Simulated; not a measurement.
# H started in the widest void in wurtzite ZnO, 97 atoms, charge −1

All numbers come from an electronic-structure code (PAW, plane waves, no spin–orbit coupling) at the single k point (¼, ¼, ¼) without its symmetry partners. The atoms were relaxed with PBEsol in a fixed cell; other functionals are single points on those atoms unless said otherwise. The valence top and gap of the host come from its small cell on a dense mesh, with the band extrema sought between the mesh points, lined up by the mean potential, PBEsol gap 0.70 eV, HSE06 gap 2.53 eV, r²SCAN gap 1.24 eV. The charge correction uses an assumed dielectric constant of 8.3.

Cell: a = 9.690 Å, b = 11.189 Å, c = 10.429 Å, α = 90.00°, β = 90.00°, γ = 90.00°.

Nearest atoms after relaxation, from the placed atom (for vacancies from the middle of the vacant sites): Zn at 1.85 Å, Zn at 1.85 Å, Zn at 1.86 Å, O at 2.38 Å, O at 2.38 Å, O at 2.39 Å, O at 2.41 Å, O at 2.41 Å.

Chemical potentials μ are those of reference phases of the elements at zero temperature by the same functional (the usual solids, diamond for C, grey Sn, and the molecules H2, N2, O2, F2, Cl2, Br2 and S8).

| functional | E(defect) − E(host) − Σ nμ + q·E_VBM (eV) | monopole (eV) | alignment (eV) | formation energy at E_F = VBM (eV) | moment (μB) | wall time, shared host |
| --- | --- | --- | --- | --- | --- | --- |
| PBEsol | 3.09 | 0.24 | -0.04 | 3.29 | 0 (no spin) | 54 s on NVIDIA H100 (relaxation) |
| HSE06 | 4.68 | 0.24 | -0.01 | 4.91 | 0 (no spin) | 97 s on NVIDIA H100 |
| r²SCAN | 3.54 | 0.24 | -0.03 | 3.75 | 0 (no spin) | 22 s on NVIDIA H100 |

HSE06 one-electron levels near the gap (the ten most localised at most), from the host's valence top, not corrected for the charge's images:

```
level (eV)  spin  filling  atoms sharing it  element of the atom with most weight
     -0.18  both     2.00              66.9                                spread
     -0.10  both     2.00              66.2                                spread
      1.52  both     2.00               7.0                                     H
```

r²SCAN one-electron levels near the gap (the ten most localised at most), from the host's valence top, not corrected for the charge's images:

| level (eV) | spin | filling | atoms sharing it | element of the atom with most weight |
| --- | --- | --- | --- | --- |
| -0.19 | both | 2.00 | 77.3 | spread |
| -0.11 | both | 2.00 | 78.5 | spread |
| 1.04 | both | 2.00 | 9.4 | H |

The charge may sit partly in a band of the host, at the cell's one k point and not at the band edge; then the formation energy is too high and the charge correction doesn't apply as it stands.

All elements are taken at their own reference at once; growth conditions shift these energies, within the limits that competing phases set.

One k point and a cell of this size can leave errors of several tenths of an eV in such numbers.
